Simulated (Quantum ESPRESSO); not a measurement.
# NaI (Fm-3m): from the cell to the phonon bands, part 3 of 5

How does NaI (Fm-3m) vibrate, and is this structure a minimum?

Quantum ESPRESSO 7.5; DFT LDA, scalar-relativistic, plane waves, PseudoDojo norm-conserving pseudopotentials.

So far, highest frequency (cm⁻¹): step 7 (dispersion) 181.

**10. Sum rules set otherwise (asr no)**

Without the rule the raw error of the acoustic modes shows.

File dynmat.in:

```
&input
   fildyn = 'x.dyn1'
   asr = 'no'
   fileig = 'dynmat.eig'
   lperm = .true.
/
```

The run is started by

```bash
$ dynmat.x -in dynmat.in > dynmat.out
```

Numbers of over 12 decimals in the logs are rounded to 6 here.

Log:

```text
[banner, memory and clock lines left out]
Program DYNMAT v.7.5

     Reading Dynamical Matrix from file x.dyn1
     ...Force constants read
     ...epsilon and Z* read
     A direction for q was not specified:TO-LO splitting will be absent

     Polarizability (A^3 units)
     multiply by 0.531716 for Clausius-Mossotti correction
        12.912382   -0.000000   -0.000000
        -0.000000   12.912382    0.000000
        -0.000000    0.000000   12.912382

     IR activities are in (D/A)^2/amu units

# mode   [cm-1]    [THz]      IR
    1      2.21    0.0663    0.0000
    2      2.21    0.0663    0.0000
    3      2.21    0.0663    0.0000
    4    130.33    3.9073    1.6163
    5    130.33    3.9073    1.6163
    6    130.33    3.9073    1.6163

Electronic dielectric permittivity tensor (relative, adimensional)
         3.642111   -0.000000   -0.000000
        -0.000000    3.642111    0.000000
        -0.000000    0.000000    3.642111

 ... with zone-center polar mode contributions
         6.946408    0.000000    0.000000
         0.000000    6.946408   -0.000000
         0.000000   -0.000000    6.946408
```

Wall time 0.72 s (1 thread of Intel Xeon at 2.70GHz, shared host).

This step gave:

```
highest optical zone-centre mode (no LO-TO term) : 130.3 cm⁻¹
lowest optical zone-centre mode                  : 130.3 cm⁻¹
mean static dielectric constant                  : 6.946
```

Zone-centre frequencies as printed; negative means imaginary. Modes:

```tsv
mode	frequency (cm⁻¹)
1	2.21
2	2.21
3	2.21
4	130.3
5	130.3
6	130.3
```

Against the first rule no mode moves by more than 2.3 cm⁻¹.

**11. Sum rules set otherwise: a sum rule for molecules or wires on a crystal**

This rule also removes rotations, which suits wires and not a crystal; it is tried to see the harm.

File dynmat.in:

```
&input
   fildyn = 'x.dyn1'
   asr = 'one-dim'
   fileig = 'dynmat.eig'
   lperm = .true.
/
```

The run is started by

```bash
$ dynmat.x -in dynmat.in > dynmat.out
```

Log:

```text
[banner, memory and clock lines left out]
Program DYNMAT v.7.5

     Reading Dynamical Matrix from file x.dyn1
     ...Force constants read
     ...epsilon and Z* read
asr rotation axis in 1D system=    3
     Acoustic Sum Rule: || Z*(ASR) - Z*(orig)|| =    1.652370E+00
     Acoustic Sum Rule: ||dyn(ASR) - dyn(orig)||=    4.999901E-02
     A direction for q was not specified:TO-LO splitting will be absent

     Polarizability (A^3 units)
     multiply by 0.531716 for Clausius-Mossotti correction
        12.912382   -0.000000   -0.000000
        -0.000000   12.912382    0.000000
        -0.000000    0.000000   12.912382

     IR activities are in (D/A)^2/amu units

# mode   [cm-1]    [THz]      IR
    1     -0.00   -0.0000    0.0000
    2      0.00    0.0000    0.0000
    3      0.00    0.0000    0.0000
    4      0.00    0.0000    0.0000
    5    130.27    3.9054    1.6182
    6    130.27    3.9054    1.6182

Electronic dielectric permittivity tensor (relative, adimensional)
         3.642111   -0.000000   -0.000000
        -0.000000    3.642111    0.000000
        -0.000000    0.000000    3.642111

 ... with zone-center polar mode contributions
         5.297885   -1.655774   -0.000000
        -1.655774    5.297885    0.000000
        -0.000000    0.000000    6.953659
```

Run time: 0.71 s. Hardware: 1 thread.

The run ended normally, but on settings that are not sound.

The fault: a sum rule for molecules or wires on a crystal; 1 optical mode is projected out to zero frequency, as if it were a rotation, and the static dielectric tensor is spoilt.

For a crystal the rule has to be 'simple' or 'crystal'.

Zone-centre frequencies as printed; negative means imaginary. Modes:

```tsv
mode	frequency (cm⁻¹)
1	0
2	0
3	0
4	0
5	130.3
6	130.3
```

**12. Modes along a direction of q (1 0 0)**

A longitudinal polar mode sets up a macroscopic field that stiffens it; the term hangs on the direction from which q goes to zero.

File dynmat.in:

```
&input
   fildyn = 'x.dyn1'
   asr = 'simple'
   fileig = 'dynmat.eig'
   q(1) = 1.0
   q(2) = 0.0
   q(3) = 0.0
/
```

The run is started by

```bash
$ dynmat.x -in dynmat.in > dynmat.out
```

Log:

```text
[banner, memory and clock lines left out]
Program DYNMAT v.7.5

     Reading Dynamical Matrix from file x.dyn1
     ...Force constants read
     ...epsilon and Z* read

     Polarizability (A^3 units)
     multiply by 0.531716 for Clausius-Mossotti correction
        12.912382   -0.000000   -0.000000
        -0.000000   12.912382    0.000000
        -0.000000    0.000000   12.912382

     IR activities are in (D/A)^2/amu units

# mode   [cm-1]    [THz]      IR
    1     -0.00   -0.0000    0.0000
    2     -0.00   -0.0000    0.0000
    3      0.00    0.0000    0.0000
    4    130.23    3.9043    1.6182
    5    130.23    3.9043    1.6182
    6    179.97    5.3955    1.6182
```

The job ended after 0.73 s (1 thread).

This step gave:

```
highest mode moved by the LO-TO term : 180.0 cm⁻¹
```

Zone-centre frequencies as printed; negative means imaginary. Modes:

```tsv
mode	frequency (cm⁻¹)
1	0
2	0
3	0
4	130.2
5	130.2
6	180
```

The field moves one mode, from 130 to 180 cm⁻¹; the others stay.

**13. The dispersion under another sum rule (asr crystal)**

The sum rule corrects the force constants themselves, so it can shift branches at any wavevector, low ones most.

File matdyn.in:

```
&input
   asr = 'crystal'
   flfrc = 'x.fc'
   flfrq = 'x.freq'
   flvec = 'x.modes'
   q_in_band_form = .true.
   q_in_cryst_coord = .true.
/
8
  0.0000000   0.0000000   0.0000000   8  ! GAMMA
  0.0000000   0.5000000   0.5000000   8  ! X
 -0.0000000   0.6250000   0.3750000   1  ! U
 -0.3750000   0.3750000   0.0000000   8  ! K
  0.0000000   0.0000000   0.0000000   8  ! GAMMA
 -0.0000000   0.5000000   0.0000000   8  ! L
 -0.2500000   0.5000000   0.2500000   8  ! W
  0.0000000   0.5000000   0.5000000   1  ! X
```

The run is started by

```bash
$ matdyn.x -in matdyn.in > matdyn.out
```

Log:

```text
[banner, memory and clock lines left out]
Program MATDYN v.7.5

 mass for atomic type   1 not given; uses mass from file x.fc
 mass for atomic type   2 not given; uses mass from file x.fc
 Norm of the difference between old and new effective charges:    9.99e-18

 Norm of the difference between old and new force-constants:   1.01338e-05
```

The job ended after 0.78 s (1 thread).

At the labelled points the branches move by no more than 0.2 cm⁻¹.

**14. A changed mass**

Force constants don't depend on the masses, so an isotope effect costs no new response.

File matdyn.in:

```
&input
   asr = 'simple'
   flfrc = 'x.fc'
   flfrq = 'x.freq'
   flvec = 'x.modes'
   q_in_band_form = .true.
   q_in_cryst_coord = .true.
   amass(1) = 45.98
   amass(2) = 126.904
/
8
  0.0000000   0.0000000   0.0000000   8  ! GAMMA
  0.0000000   0.5000000   0.5000000   8  ! X
 -0.0000000   0.6250000   0.3750000   1  ! U
 -0.3750000   0.3750000   0.0000000   8  ! K
  0.0000000   0.0000000   0.0000000   8  ! GAMMA
 -0.0000000   0.5000000   0.0000000   8  ! L
 -0.2500000   0.5000000   0.2500000   8  ! W
  0.0000000   0.5000000   0.5000000   1  ! X
```

The run is started by

```bash
$ matdyn.x -in matdyn.in > matdyn.out
```

Log:

```text
[banner, memory and clock lines left out]
Program MATDYN v.7.5
```

Elapsed: 0.81 s, on 1 thread.

Matdyn.x, sum rule simple. The phonon branches at the labelled points (cm⁻¹):

```tsv
point	branch 1	branch 2	branch 3	branch 4	branch 5	branch 6
Γ	0	0	0	99	99	137
halfway	27	27	70	101	101	108
X	34	34	52	103	103	109
halfway	38	43	52	102	104	109
U	47	50	61	98	106	107
jump to K	47	50	61	98	106	107
halfway	33	49	65	89	103	124
Γ	0	0	0	99	99	137
halfway	37	37	55	95	95	133
L	56	56	81	88	88	128
halfway	53	56	69	93	101	113
W	46	46	67	97	106	106
halfway	38	51	51	101	104	108
X	34	34	52	103	103	109
```

The phonon branches as a text plot (rows in cm⁻¹):

```
    134 |**                        ************
    128 |  **                    **            *****
    122 |    *                  *                   *
    117 |                     **                     *
    111 |     **     ****   **                        **      ***
    105 |         ***************                      **********
    100 |**********    ****      **********          **    ****
     94 |                  *     ****      ****     *******
     88 |                   *****              ******
     83 |                                        *
     77 |       **          **                  * ***
     71 |     **           *  **               *     **
     66 |         *             *            **        *****
     60 |                 *                         **      *
     54 |    *     ******* ***** **         *   ********     ****
     48 |               ****    *              *       *******
     43 |              ***  **             * **            ** *
     37 |  **         **      ** ****       *                ****
     31 |       ******          *        ***
     26 |     **                 ****
     20 | *  *                     ***   **
     14 |  **                        *  *
      9 | *                          *  *
      3 |*                            **
         Γ           X  U|K            Γ         L        W     X
```

The top of the path falls from 181 to 137 cm⁻¹, a ratio of 0.76; a mode of that atom alone would give 0.71.

**15. Self-consistent run for the response, volume × 0.97**

Bonds stiffen under compression, so frequencies follow the volume; the atoms are not relaxed anew.

File scf.in:

```
&control
   calculation = 'scf'
   prefix = 'x'
   outdir = './tmp'
   pseudo_dir = './pseudo'
   tprnfor = .true.
   tstress = .true.
/
&system
   ibrav = 2
   celldm(1) = 11.71559873
   nat = 2
   ntyp = 2
   ecutwfc = 97.0
   occupations = 'fixed'
   nbnd = 10
/
&electrons
   conv_thr = 1.0d-12
   mixing_beta = 0.7
   electron_maxstep = 100
/
ATOMIC_SPECIES
 Na     22.9898  Na.upf
 I     126.9045  I.upf
ATOMIC_POSITIONS crystal
 Na     0.000000000   0.000000000   0.000000000
 I      0.500000000   0.500000000   0.500000000
K_POINTS automatic
 8 8 8 0 0 0
```

The run is started by

```bash
$ OMP_NUM_THREADS=1 mpirun -n 4 pw.x -nk 4 -in scf.in > scf.out
```

Log:

```text
[banners, grids, parts of the stress and lines that vanish by symmetry left out]
[banner, memory and clock lines left out]
Program PWSCF v.7.5

[...]
kinetic-energy cutoff     =      97.0000  Ry
     charge density cutoff     =     388.0000  Ry
     scf convergence threshold =      1.0E-12
[...]
Exchange-correlation= SLA  PW   NOGX NOGC
                           (   1   4   0   0   0   0   0)
[...]
48 Sym. Ops., with inversion, found
[...]
number of k points=    29
[...]
End of self-consistent calculation
[...]
highest occupied, lowest unoccupied level (ev):     2.6521    6.3614
!    total energy              =    -117.44524905 Ry
[...]
convergence has been achieved in  10 iterations
[...]
atom    1 type  1   force =     0.00000000    0.00000000   -0.00000000
     atom    2 type  2   force =     0.00000000    0.00000000    0.00000000
     Total force =     0.000000     Total SCF correction =     0.000000
[...]
total   stress  (Ry/bohr**3)                   (kbar)     P=        6.74
[...]
XML data file, charge density, pseudopotentials, collected wavefunctions
```

Elapsed: 18 s, on 4 MPI ranks.

Read from the output:

| Quantity | Value |
| --- | --- |
| volume per atom | 29.79 Å³ |
| pressure | 0.674 GPa |
| gap on the k-mesh | 3.709 eV |

(Part 3 of 5 ends here.)

[Host names and launcher messages were left out of these logs when they were recorded.]

[Logs are printed without paths, hosts, clocks, repeated set-up lines and the standing remarks that a program may print on its own settings, such as how far it seeks lower states.]

[Hosts, paths, dates, database ids (printed as entryN), source tags and the programs' standing remarks are cut or masked in the printed files.]
